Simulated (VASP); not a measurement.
# MoSe2 (Fm-3m) in VASP: further runs, part 2 of 2

VASP 6.6.1. The steps go on from the part before.

### 5 Single point, PBEsol+U, collinear spin, ferromagnetic start

Contents of INCAR:

```
  PREC = Accurate
  ENCUT = 520
  EDIFF = 1E-7
  ISMEAR = 0
  SIGMA = 0.05
  LREAL = False
  LASPH = True
  NELM = 60
  ALGO = Normal
  ISIF = 2
  LWAVE = False
  LCHARG = False
  ISPIN = 2
  MAGMOM = 1 0 0
  LORBIT = 11
  LMAXMIX = 4
  LDAU = True
  LDAUTYPE = 2
  LDAUL = 2 -1
  LDAUU = 8 0
  LDAUJ = 0 0
  LDAUPRINT = 1
  GGA = PS
  NBANDS = 24
```

Contents of KPOINTS:

```
Automatic mesh
0
Gamma
  5 5 5
```

Contents of POSCAR:

```
MoSe2
1.0
    0.0000000000      3.1517408900      3.1517408900
    3.1517408900      0.0000000000      3.1517408900
    3.1517408900      3.1517408900      0.0000000000
Mo Se
1 2
Direct
    0.0000000000      0.0000000000      0.0000000000
    0.2500000000      0.2500000000      0.2500000000
    0.7500000000      0.7500000000      0.7500000000
```

Potentials or basis: VASP PAW PBE potentials, release 64 (Mo_sv, Se).

On the command line:

```
> cat potpaw_PBE.64/Mo_sv/POTCAR potpaw_PBE.64/Se/POTCAR > POTCAR
> mpirun -np 1 vasp_std > vasp.out
```

OUTCAR:

```text
PREC = Accurate
   ENCUT = 520
   EDIFF = 1E-7
   ISMEAR = 0
   LREAL = False
   LASPH = True
   NELM = 60
   ISIF = 2
   ISPIN = 2
   LORBIT = 11
   GGA = PS

 ion  position               nearest neighbor table
   1  0.000  0.000  0.000-   3 2.73   3 2.73   3 2.73   2 2.73   3 2.73   2 2.73   2 2.73   2 2.73

   2  0.250  0.250  0.250-   1 2.73   1 2.73   1 2.73   1 2.73
   3  0.750  0.750  0.750-   1 2.73   1 2.73   1 2.73   1 2.73

  LATTYP: Found a face centered cubic cell.
 ALAT       =     6.3034817800

  Lattice vectors:
[... 782 lines left out ...]
 -----------------------------------------------------------------------------
  energy-cutoff  :      520.00
  volume of cell :       62.62
      direct lattice vectors                 reciprocal lattice vectors
     0.000000000  3.151740890  3.151740890    -0.158642483  0.158642483  0.158642483
     3.151740890  0.000000000  3.151740890     0.158642483 -0.158642483  0.158642483
     3.151740890  3.151740890  0.000000000     0.158642483  0.158642483 -0.158642483

 POSITION                                       TOTAL-FORCE (eV/Angst)
 -----------------------------------------------------------------------------------
      0.00000      0.00000      0.00000        -0.000000     -0.000000      0.000000
      1.57587      1.57587      1.57587         0.000000     -0.000000     -0.000000
      4.72761      4.72761      4.72761        -0.000000      0.000000     -0.000000
 -----------------------------------------------------------------------------------
    total drift:                               -0.000000      0.000000      0.000000

  FREE ENERGIE OF THE ION-ELECTRON SYSTEM (eV)
  ---------------------------------------------------
  free  energy   TOTEN  =       -13.0677852252 eV

  energy  without entropy=      -13.0652331844  energy(sigma->0) =      -13.06650920

 total charge

# of ion       s       p       d       tot
------------------------------------------
    1        2.240   6.129   3.767  12.135
    2        1.486   2.335   0.045   3.866
    3        1.486   2.335   0.045   3.866
--------------------------------------------------
tot          5.212  10.798   3.857  19.868

 magnetization (x)

# of ion       s       p       d       tot
------------------------------------------
    1        0.045   0.037   2.844   2.926
    2       -0.007  -0.350   0.010  -0.348
    3       -0.007  -0.350   0.010  -0.348
--------------------------------------------------
tot          0.030  -0.663   2.863   2.230
```

OSZICAR:

```text
N       E                     dE             d eps       ncg     rms          rms(c)
DAV:   1     0.179017740660E+03    0.17902E+03   -0.12457E+04   960   0.990E+02
DAV:   2    -0.559666471595E+01   -0.18461E+03   -0.17787E+03  1176   0.264E+02
DAV:   3    -0.121149370242E+02   -0.65183E+01   -0.64698E+01  1160   0.458E+01
DAV:   4    -0.121543918609E+02   -0.39455E-01   -0.39453E-01  1008   0.399E+00
DAV:   5    -0.121546480068E+02   -0.25615E-03   -0.25614E-03  1192   0.327E-01    0.132E+01
DAV:   6    -0.131205393530E+02   -0.96589E+00   -0.22816E+01   960   0.196E+01    0.828E+00
DAV:   7    -0.128548489658E+02    0.26569E+00   -0.30178E+00  1000   0.870E+00    0.399E+00
DAV:   8    -0.130096643619E+02   -0.15482E+00   -0.63870E-01  1016   0.276E+00    0.242E+00
DAV:   9    -0.130655186879E+02   -0.55854E-01   -0.49571E-01  1000   0.240E+00    0.647E-01
DAV:  10    -0.130666865886E+02   -0.11679E-02   -0.18179E-02  1080   0.680E-01    0.491E-01
DAV:  11    -0.130670399136E+02   -0.35333E-03   -0.68822E-03  1024   0.442E-01    0.320E-01
DAV:  12    -0.130681264154E+02   -0.10865E-02   -0.32367E-03  1016   0.224E-01    0.237E-01
DAV:  13    -0.130678790938E+02    0.24732E-03   -0.17598E-03  1016   0.233E-01    0.119E-01
DAV:  14    -0.130677751193E+02    0.10397E-03   -0.37512E-04  1096   0.112E-01    0.545E-02
DAV:  15    -0.130677752082E+02   -0.88952E-07   -0.40808E-05  1040   0.386E-02    0.226E-02
DAV:  16    -0.130677828054E+02   -0.75972E-05   -0.31220E-05  1048   0.362E-02    0.898E-03
DAV:  17    -0.130677851784E+02   -0.23730E-05   -0.12021E-05   976   0.145E-02    0.227E-03
DAV:  18    -0.130677852252E+02   -0.46855E-07   -0.34476E-07  1048   0.265E-03
   1 F= -.13067785E+02 E0= -.13066509E+02  d E =-.255204E-02  mag=     2.2083
```

stdout:

```text
POSCAR found type information on POSCAR MoSe
 POSCAR found :  2 types and       3 ions
 scaLAPACK will be used
 -----------------------------------------------------------------------------
|                                                                             |
|                                                                             |
|     You enforced a specific xc type in the INCAR file but a different       |
|     I HOPE YOU KNOW WHAT YOU ARE DOING!                                     |
|                                                                             |
 -----------------------------------------------------------------------------

 LDA part: xc-table for (Slater+PW92), standard interpolation
 POSCAR, INCAR and KPOINTS ok, starting setup
 FFT: planning ... GRIDC
 FFT: planning ... GRID_SOFT
 FFT: planning ... GRID
 WAVECAR not read
 entering main loop
```

Results:

| Quantity | Value |
| --- | --- |
| Free energy | -13.0678 eV |
| Pressure | 6.2 GPa |
| Band gap on the k mesh | none (metal or under the smearing width) |
| Net moment | 2.21 μB per cell |
| Site moments | Mo +2.93; Se -0.35 μB |
| Valence electrons inside the program's atomic spheres | Mo 12.13; Se 3.87 |

Levels at points of the mesh, in eV from the Fermi level:
Spin up:
```tsv
k point	band 10	band 11	band 12	band 13	band 14	band 15	band 16	band 17	band 18	band 19
(0.00, 0.00, 0.00)	-4.69	-4.69	-0.29	-0.29	-0.29	2.26	2.26	2.26	4.10	4.10
```
Spin down:
| k point | band 9 | band 10 | band 11 | band 12 | band 13 | band 14 | band 15 | band 16 |
| --- | --- | --- | --- | --- | --- | --- | --- | --- |
| (0.00, 0.00, 0.00) | -4.85 | -0.58 | -0.58 | -0.58 | 2.20 | 2.20 | 4.52 | 4.52 |

Eigenvalues of the final occupation matrices:
| site | spin | trace | eigenvalues |
| --- | --- | --- | --- |
| site 1 d | 1 | 3.34 | 0.53 0.53 0.53 0.87 0.87 |
| site 1 d | 2 | 0.47 | 0.02 0.02 0.14 0.14 0.14 |

Caveat: the PAW data sets were made with another functional, which shifts forces and pressure a little. The state reached can hang on the start; a lower one may exist.

### 6 The runs side by side

| spin | U | fixed moment (μB) | supercell matrix | gap on the mesh (eV) | pressure (GPa) | moment (μB) |
| --- | --- | --- | --- | --- | --- | --- |
| collinear, ferrimagnetic start | Mo d U = 4 eV | - | [0, 1, 1, 1, 0, 1, 1, 1, 0] | 0.09 | 0.6 | 0.00 |
| collinear, random start | Mo d U = 4 eV | - | - | none | 0.9 | 2.19 |
| collinear, ferromagnetic start | Mo d U = 4 eV | 0 | - | - | -7.2 | 0.00 |
| collinear, ferromagnetic start | Mo d U = 8 eV | - | - | none | 6.2 | 2.21 |

Alike in all rows: task single point; level PBEsol+U; potentials or basis VASP PAW PBE potentials, release 64 (Mo_sv, Se); cell as given; k mesh 5 × 5 × 5; cutoff (eV) 520; smearing gaussian 0.05 eV.

On the cell as given the gap runs from zero (PBEsol+U) to 0.09 eV (PBEsol+U).

Caveats: the PAW data sets were made with another functional, which shifts forces and pressure a little; an odd mesh through Γ misses points on the zone boundary, where band edges often lie (some runs); the total moment is fixed, so each spin has its own Fermi level (some runs).

Total energies depend on the potentials used, so only differences within one code and one set of settings carry meaning.
